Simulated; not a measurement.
Formation energy of YbSi2 in the MoSi2-type structure

The computed numbers are results of PBE, scalar-relativistic (no spin polarisation) in a plane-wave PAW code at 420 eV, 14×14×14 k-mesh, Gaussian smearing of 0.05 eV; PAW files: the program's generated set soft_2.

The structure was built from a prototype; whether the compound forms in it isn't claimed.

Symmetry: I4/mmm, No. 139, tetragonal system. The conventional cell has a = 3.359 Å, b = 3.359 Å, c = 10.046 Å, α = 90.00°, β = 90.00°, γ = 90.00°. Yb (site symmetry 4/mmm) has 10 Si at 2.98 to 3.13 Å and 4 Yb at 3.36 Å as nearest neighbours. Si (site symmetry 4mm) has 4 Si at 2.55 Å as nearest neighbours. (Neighbours are counted to 15 % beyond the shortest distance.)

The elements were computed in their standard states with the same datasets, cutoff and functional. Total energies depend on the potentials used, so only differences within one code and one set of settings carry meaning.

Energy of the relaxed cell (3 atoms, smearing extrapolated to zero): -15067.382 eV. Elements, in eV/atom: Yb -13795.026, Si -635.810.

**Question.** What is the formation energy?

**Answer.** [-15067.382 − (1 × -13795.026 + 2 × -635.810)] / 3 = -0.24 eV/atom, or -24 kJ per mole of atoms.

The value is for 0 K, without zero-point energy. A negative value shows stability against the elements alone, not against other compounds or structures.

Without a U the 4f levels of Yb lie too near the Fermi level, so their share of the states there, and what hangs on it, is overstated. No spin–orbit coupling, a notable omission for heavy elements. Spin polarisation wasn't allowed in this run, so with an open shell this may not be the ground state.

Cost: the PBE single point behind this (3 atoms in its input) needed 54 s of wall time on 2 threads of Arm Neoverse V2, with a peak memory of 0.89 GiB. Launch command: `dft run input.yaml --threads 2 --pin off --max-ram 2662MiB --backend cpu --events-out ev --progress --plain --runs-dir out`. The host was shared, so the time is rough. The program was a development build.
